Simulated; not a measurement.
# Structure optimisation: calcium, beta-Sn type

All numbers below come from an electronic-structure code, DFT, PBE, plane waves (420 eV) with PAW, scalar-relativistic.

k-point mesh 10×10×7, Fermi-Dirac smearing 0.1 eV, no spin polarisation. Cell and atoms relax.

Starting structure:

```yaml
crystal:
  lattice:
    - [-3.47475, 3.47475, 1.89721]
    - [3.47475, -3.47475, 1.89721]
    - [3.47475, 3.47475, -1.89721]
  atoms:
    - { symbol: Ca, position: [0.00000, 0.00000, 0.00000] }
    - { symbol: Ca, position: [0.75000, 0.25000, 0.50000] }
```

Q: The pressure at the start is -0.7 GPa. By how much does the volume change?

A: From 45.81 to 43.06 Å³ per atom, -6.0 %. The final cell has a = 6.830 Å, c = 3.692 Å (c/a = 0.541).

Q: How much energy does the relaxation gain?

A: 7.2 meV per atom.

The k-point mesh keeps fewer symmetry operations than the starting structure has, so the cell can leave it.

Timing: the PBE relaxation behind this (2 atoms in its input) took 90 s of wall time on one thread (processor not recorded). The program was a development build.
